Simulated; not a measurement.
## N started in the widest void in β-Si3N4, 43 atoms, charge 0

Computed with DFT, PBEsol, PAW, plane waves.

Command:

```sh
dft run in.yaml --threads 7 --pin off --max-ram 13300MiB --runs-dir r --events-out ev --progress --plain
```

The input less its lattice and atoms (starting moments on atoms near the defect: 1 μB in all):

```yaml
crystal:
  symmetry: { detect: false }
kpoints:
  mp_grid: { grid: [1, 1, 1], shift: [0.25, 0.25, 0.25] }
hamiltonian:
  xc: pbesol
magnetization:
  spin_polarized: true
scf:
  occupations: { method: fermi_dirac, width: 0.01 }
relax:
  f_tol: 0.03
  max_steps: 80
  escape_saddle: false
  adjacent_minimum: "off"
output:
  forces: true
  eigenvalues: true
  populations: true
```

Start:

```xyz
43
Lattice="7.6247 0.0000 0.0000 -3.8124 6.6032 0.0000 0.0000 0.0000 8.7313" Properties=species:S:1:pos:R:3 pbc="T T T"
Si   -1.5943    5.0628    0.7579
Si   -1.6251    5.0421    3.6505
Si   -1.6307    5.0787    6.5375
Si    0.2082    2.6814    0.7298
Si    0.2044    2.6788    3.6504
Si    0.2373    2.7147    6.5485
Si    1.3681    5.4766    0.7200
Si    1.3632    5.4207    3.6227
Si    1.3591    5.4578    6.5189
Si    5.3831    1.5114    2.1737
Si    5.4274    1.5341    5.1116
Si    5.3997    1.5561    8.0038
Si    3.5955    3.9304    2.1883
Si    3.5751    3.9133    5.0699
Si    3.5947    3.9233    7.9838
Si    2.4093    1.1265    2.1594
Si    2.4901    1.1574    5.0853
Si    2.4610    1.1742    7.9982
N     0.0015    4.3520    0.7446
N    -0.0245    4.3966    3.6541
N    -0.0217    4.4129    6.5812
N     3.8211    2.2214    2.1821
N     3.7976    2.2038    5.1084
N     3.7993    2.1952    8.0200
N     2.3891    0.1905    0.7315
N     2.4189    0.2061    3.6378
N     2.4462    0.2143    6.5448
N     6.2567    1.9681    0.7248
N     6.2972    1.9953    3.6258
N     6.2590    2.0119    6.5624
N     2.7848    4.4484    0.7299
N     2.7833    4.4301    3.6476
N     2.7886    4.4251    6.5591
N     1.4376    6.4191    2.1721
N     1.3856    6.4382    5.0721
N     1.4059    6.4356    8.0549
N    -2.4443    4.6390    2.1658
N    -2.4265    4.6702    5.0653
N    -2.4435    4.6173    8.0252
N     1.0429    2.1806    2.2000
N     1.0581    2.1731    5.1076
N     1.0274    2.1898    7.9872
N     0.2640    0.4888    3.9564
```

Steps:

```json
{"step": "start", "energy less the first (eV)": "0.000", "largest force component (eV/Å)": "3.017"}
{"step": "1", "energy less the first (eV)": "-0.758", "largest force component (eV/Å)": "1.738"}
{"step": "2", "energy less the first (eV)": "-1.504", "largest force component (eV/Å)": "0.577"}
{"step": "3", "energy less the first (eV)": "-1.584", "largest force component (eV/Å)": "0.334"}
{"step": "4", "energy less the first (eV)": "-1.607", "largest force component (eV/Å)": "0.493"}
{"step": "5", "energy less the first (eV)": "-1.627", "largest force component (eV/Å)": "0.372"}
{"step": "6", "energy less the first (eV)": "-1.813", "largest force component (eV/Å)": "1.545"}
{"step": "7", "energy less the first (eV)": "-2.104", "largest force component (eV/Å)": "0.888"}
{"step": "8", "energy less the first (eV)": "-2.196", "largest force component (eV/Å)": "0.565"}
{"step": "9", "energy less the first (eV)": "-2.235", "largest force component (eV/Å)": "0.171"}
{"step": "10", "energy less the first (eV)": "-2.236", "largest force component (eV/Å)": "0.060"}
{"step": "11", "energy less the first (eV)": "-2.238", "largest force component (eV/Å)": "0.023"}
```

A structure on the way, about -1.50 eV from the start:

```
Si N
1.0
     7.62472    0.00000    0.00000
    -3.81236    6.60320    0.00000
     0.00000    0.00000    8.73130
Si N
18 25
Direct
  0.17181 0.76707 0.08489
  0.16744 0.75370 0.41840
  0.17124 0.76673 0.75052
  0.23706 0.41328 0.08254
  0.22701 0.37909 0.41713
  0.23776 0.41248 0.75322
  0.59388 0.82848 0.08298
  0.58539 0.81773 0.41694
  0.59221 0.82740 0.75030
  0.82300 0.22966 0.24875
  0.82477 0.23015 0.58588
  0.82973 0.23581 0.91746
  0.76523 0.59339 0.25049
  0.76474 0.59335 0.58301
  0.76774 0.59609 0.91647
  0.40458 0.17514 0.24677
  0.40838 0.17631 0.58772
  0.40946 0.17669 0.91716
  0.33266 0.66886 0.08278
  0.32630 0.65297 0.41769
  0.33273 0.66934 0.75386
  0.66728 0.33243 0.25145
  0.66612 0.33204 0.58463
  0.66820 0.33491 0.91709
  0.32886 0.02955 0.08350
  0.31791 0.02888 0.41796
  0.32964 0.02980 0.75174
  0.97390 0.29973 0.08484
  0.96742 0.30406 0.41723
  0.97384 0.30014 0.75011
  0.70059 0.67298 0.08372
  0.69923 0.67001 0.41742
  0.70133 0.67340 0.75091
  0.66547 0.96917 0.25125
  0.66192 0.96970 0.58272
  0.67059 0.97359 0.91881
  0.02735 0.69591 0.24971
  0.02829 0.69292 0.58413
  0.02818 0.70005 0.91777
  0.32743 0.35239 0.24269
  0.32881 0.35340 0.59273
  0.30453 0.33428 0.91753
  0.07832 0.09247 0.42677
```

End:

```xyz
43
Lattice="7.6247 0.0000 0.0000 -3.8124 6.6032 0.0000 0.0000 0.0000 8.7313" Properties=species:S:1:pos:R:3 pbc="T T T"
Si   -1.6133    5.0658    0.7330
Si   -1.5787    4.9134    3.6473
Si   -1.6132    5.0670    6.5617
Si    0.2187    2.7234    0.7187
Si    0.2893    2.3943    3.6475
Si    0.2190    2.7240    6.5761
Si    1.3554    5.4748    0.7367
Si    1.3479    5.3978    3.6468
Si    1.3557    5.4750    6.5574
Si    5.4159    1.5350    2.1954
Si    5.4162    1.5351    5.0982
Si    5.4141    1.5558    8.0122
Si    3.5732    3.9390    2.1915
Si    3.5733    3.9390    5.1017
Si    3.5729    3.9485    8.0122
Si    2.4484    1.2080    2.1078
Si    2.4482    1.2093    5.1853
Si    2.4285    1.1696    8.0122
N    -0.0174    4.4267    0.7123
N     0.0159    4.3040    3.6474
N    -0.0178    4.4271    6.5837
N     3.8245    2.2128    2.1863
N     3.8254    2.2132    5.1076
N     3.8061    2.2261    8.0125
N     2.4013    0.1984    0.7199
N     2.1066    0.2434    3.6467
N     2.4018    0.1989    6.5729
N     6.2675    1.9799    0.7416
N     6.2051    2.0330    3.6471
N     6.2677    1.9794    6.5528
N     2.7772    4.4684    0.7368
N     2.7726    4.4094    3.6468
N     2.7775    4.4692    6.5568
N     1.3383    6.4052    2.2090
N     1.3376    6.4052    5.0844
N     1.3871    6.4292    8.0126
N    -2.4390    4.5897    2.1796
N    -2.4394    4.5915    5.1143
N    -2.4575    4.6275    8.0128
N     1.1244    2.3023    2.1032
N     1.1247    2.3035    5.1910
N     1.0336    2.2043    8.0130
N     0.6351    0.4403    3.6383
```

Self-consistency was reached.

Time: 60 s of wall time on 7 threads of a Neoverse-V2 processor, on a host shared with other runs; peak host memory 1.2 GiB.

How much energy did the relaxation gain, and which atom moved most?

2.24 eV in 11 steps, from a start with small random displacements (neighbours that lie too close to an added atom are first pushed off); atom 43 (N) moved 0.49 Å, the median atom 0.04 Å (drift of the whole cell removed).

The moment started at 1 μB and ended at 1.0 μB; no other spin state is shown. The one k point has no symmetry partners, which can distort the end along one axis.
